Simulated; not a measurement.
Method: DFT PBE, scalar-relativistic, plane waves, PAW. Cutoff 420 eV, Γ-centred meshes of about 0.25 Å⁻¹ or finer for metals and 0.3 Å⁻¹ for insulators (2π included), Gaussian smearing. These runs have no spin polarisation.

These are static total energies at zero pressure.

Two forms of TiSeF₂ were relaxed alike.

1.

```xyz
4
Lattice="3.9208 0.0000 0.0000 0.0000 3.9208 0.0000 0.0000 0.0000 4.9364" Properties=species:S:1:pos:R:3 pbc="T T T"
Ti    0.0000    0.0000    0.0000
Se    0.0000    0.0000    2.4682
F     1.9604    0.0000    0.0000
F     0.0000    1.9604    0.0000
```

2.

```xyz
4
Lattice="3.7607 0.0000 0.0000 -1.8804 3.2569 0.0000 0.0000 0.0000 5.0383" Properties=species:S:1:pos:R:3 pbc="T T T"
Ti    0.0000    0.0000    0.8084
Se    0.0000    0.0000    3.5719
F     0.0000    2.1713    0.9662
F     1.8804    1.0856    0.9662
```

**Question.** Which is lower in energy, and by how much?

**Answer.** Cell 1 is lower, by 226 meV/atom. Cell 1 has space group P4/mmm (No. 123), 19.0 Å³/atom and no gap on its mesh; cell 2 has space group P6mm (No. 183), 15.4 Å³/atom and a gap of 0.79 eV. Counting F or Se atoms around Ti (for each partner element, those within 1.25 times its shortest distance or 1.15 times the sum of covalent radii, where it is the nearest in units of that sum or under 1.3; a plus sign parts groups by distance over the sum of covalent radii), cell 1 has Ti 6 and cell 2 has Ti 1+7. The lower one is the more open, so pressure narrows the difference. Both come from trial cells of a structure search, whose lowest cell (P4mm, 20.1 Å³/atom) lies 39 meV/atom below the lower of the two.

Kohn–Sham gaps at this level usually fall short of measured ones. The zero gap of P4/mmm may come from the functional, which often closes small gaps. With atoms moved at random, cell 1 (by 39 meV/atom) fell into a lower structure. Cell 2 had no clear such test and can be a saddle point. Some types were kept out of the candidates beforehand, so the set may lack a known form.

Wall times, where recorded: PBE cell relaxation (3 runs, 4 atoms), 24 to 61 s each on one thread; PBE phonon run, 6.7 min on 3 threads. They ran on Intel Xeon Platinum 8488C (Sapphire Rapids). Launch command of the longest: `dft run input.yaml --threads 3 --pin off --max-ram 7680MiB --backend cpu --events-out ev --progress --plain --runs-dir out`. The times give a sense of scale, and aren't a controlled comparison. The hosts were shared, so the times are rough. The program was a development build.
